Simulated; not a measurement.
Molecular dynamics on a 2×2×2 supercell (32 atoms) of CSi (ordering on diamond), relaxed with r2SCAN. Forces come from r2SCAN: constant energy and volume (NVE), velocities drawn at 2200 K, steps of 1.5 fs. Spin polarisation is off, nuclei are classical, and the run is far too short for thermal averages. The structure comes from a prototype and may be hypothetical.

```yaml
crystal:
  lattice:
    - [5.1530292058, 0.0, 0.0]
    - [0.0, 6.7149313017, 0.0]
    - [0.0, 0.0, 9.8823295397]
  atoms:
    - { symbol: C, position: [0.375, 0.0, 0.4562755146] }
    - { symbol: C, position: [0.125, 0.0, 0.0437244854] }
    - { symbol: Si, position: [0.125, 0.25, 0.146216309] }
    - { symbol: Si, position: [0.375, 0.25, 0.353783691] }
    - { symbol: C, position: [0.375, 0.0, 0.9562755146] }
    - { symbol: C, position: [0.125, 0.0, 0.5437244854] }
    - { symbol: Si, position: [0.125, 0.25, 0.646216309] }
    - { symbol: Si, position: [0.375, 0.25, 0.853783691] }
    - { symbol: C, position: [0.375, 0.5, 0.4562755146] }
    - { symbol: C, position: [0.125, 0.5, 0.0437244854] }
    - { symbol: Si, position: [0.125, 0.75, 0.146216309] }
    - { symbol: Si, position: [0.375, 0.75, 0.353783691] }
    - { symbol: C, position: [0.375, 0.5, 0.9562755146] }
    - { symbol: C, position: [0.125, 0.5, 0.5437244854] }
    - { symbol: Si, position: [0.125, 0.75, 0.646216309] }
    - { symbol: Si, position: [0.375, 0.75, 0.853783691] }
    - { symbol: C, position: [0.875, 0.0, 0.4562755146] }
    - { symbol: C, position: [0.625, 0.0, 0.0437244854] }
    - { symbol: Si, position: [0.625, 0.25, 0.146216309] }
    - { symbol: Si, position: [0.875, 0.25, 0.353783691] }
    - { symbol: C, position: [0.875, 0.0, 0.9562755146] }
    - { symbol: C, position: [0.625, 0.0, 0.5437244854] }
    - { symbol: Si, position: [0.625, 0.25, 0.646216309] }
    - { symbol: Si, position: [0.875, 0.25, 0.853783691] }
    - { symbol: C, position: [0.875, 0.5, 0.4562755146] }
    - { symbol: C, position: [0.625, 0.5, 0.0437244854] }
    - { symbol: Si, position: [0.625, 0.75, 0.146216309] }
    - { symbol: Si, position: [0.875, 0.75, 0.353783691] }
    - { symbol: C, position: [0.875, 0.5, 0.9562755146] }
    - { symbol: C, position: [0.625, 0.5, 0.5437244854] }
    - { symbol: Si, position: [0.625, 0.75, 0.646216309] }
    - { symbol: Si, position: [0.875, 0.75, 0.853783691] }
kpoints:
  mp_grid: { grid: [4, 2, 2] }
hamiltonian:
  xc: r2scan
scf:
  occupations: { method: fermi_dirac, width: 0.19 }
md:
  ensemble: nve
  temperature: 2200
  timestep: 1.5
  n_steps: 40
  initial_velocities: maxwell_boltzmann
  seed: 2944
```

Run as `dft run input.yaml --threads 4 --pin off --max-ram 3686MiB --backend cpu --events-out ev --progress --plain --runs-dir out`. It ended after 7.6 min on 4 threads of Arm Neoverse V2, on a shared host; peak host memory 1.8 GiB.

```tsv
step	t (fs)	T (K)	free energy F from step 0 (meV/atom)	kinetic energy (meV/atom)	largest force (eV/Å)
0	0	2200	0.0	275.5	0.16
1	1.5	2132	8.6	267.0	1.71
2	3	1943	32.7	243.3	3.55
3	4.5	1674	66.9	209.6	5.28
4	6	1383	103.7	173.2	6.48
5	7.5	1128	136.0	141.2	6.82
6	9	942	159.2	118.0	6.26
7	10.5	833	172.8	104.3	5.12
8	12	787	178.4	98.6	4.72
9	13.5	784	178.6	98.2	4.08
10	15	805	175.9	100.8	3.40
11	16.5	832	172.4	104.2	3.45
12	18	850	170.1	106.5	3.55
13	19.5	852	169.8	106.7	3.58
14	21	836	171.9	104.7	3.65
15	22.5	808	175.4	101.2	3.68
16	24	779	179.1	97.6	3.83
17	25.5	761	181.5	95.4	4.90
18	27	766	180.9	96.0	6.35
19	28.5	801	176.5	100.4	7.34
20	30	866	168.3	108.4	7.49
21	31.5	945	158.2	118.3	6.68
22	33	1016	149.1	127.3	5.15
23	34.5	1061	143.5	132.8	4.38
24	36	1071	142.3	134.1	4.91
25	37.5	1053	144.6	131.9	5.08
26	39	1019	149.1	127.5	4.88
27	40.5	982	153.7	123.0	5.02
28	42	962	156.4	120.5	6.24
29	43.5	975	154.8	122.1	6.90
30	45	1031	147.7	129.2	6.71
31	46.5	1123	136.1	140.7	5.71
```

The temperature starts at 2200 K, is lowest at step 17 (761 K, 25.5 fs) and ends at 1123 K. The atoms start on their lattice sites with kinetic energy alone, so much of it first passes into potential energy. The conserved energy stays within 1.74 meV an atom. By the last step the atoms have moved 0.17 Å in the root mean square, the drift of the whole cell taken out, 0.31 Å at most. The job's limit cut the run after 31 of 40 steps.

Positions (Å) and forces (eV/Å) at step 31:
```
C    1.916   0.310   4.459     1.173  -2.843  -0.412
C    0.635  -0.111   0.299     0.774   0.279   1.053
Si   0.733   1.562   1.484    -1.444  -0.215  -2.081
Si   1.778   1.847   3.475     1.351   0.809   0.625
C    1.971  -0.057   9.373    -0.260   1.702   1.708
C    0.660   0.053   5.213     1.640   0.394   4.529
Si   0.598   1.688   6.223    -0.144  -0.662   1.682
Si   1.820   1.671   8.255     1.208  -0.287   1.620
C    1.904   3.387   4.560     0.548   0.671   1.030
C    0.623   3.231   0.481     1.276   0.823  -1.468
Si   0.498   4.978   1.337     1.407  -0.452   0.662
Si   1.708   5.128   3.447     1.223  -0.127   0.038
C    1.971   3.233   9.494     0.035   1.156   0.574
C    0.609   3.373   5.474     1.764   0.503  -1.275
Si   0.762   4.993   6.409     0.251   1.730   0.593
Si   2.054   5.059   8.609    -0.590  -3.069  -2.364
C    4.555   0.012   4.609    -3.603   0.488  -4.403
C    3.270  -0.122   0.465    -1.203   1.124  -1.080
Si   3.140   1.656   1.590     1.281  -0.374  -1.521
Si   4.570   1.623   3.422    -0.536   0.690   0.508
C    4.483  -0.171   9.368     0.552   2.051   1.306
C    3.211   0.290   5.331     0.172  -2.020   0.478
Si   3.311   1.783   6.445     0.212  -0.076   0.992
Si   4.662   1.557   8.495    -1.424   0.935  -0.719
C    4.611   3.434   4.567    -3.885  -1.074   0.116
C    3.336   3.294   0.508    -2.319  -0.220  -1.294
Si   3.273   5.004   1.557    -0.750  -0.755  -0.581
Si   4.458   4.980   3.534     0.422   1.483   0.792
C    4.530   3.357   9.379     0.318  -1.875   2.217
C    3.163   3.419   5.524     1.250   0.191  -2.494
Si   3.233   5.167   6.377    -0.828   0.044   0.043
Si   4.531   4.992   8.381     0.132  -1.026  -0.871
```
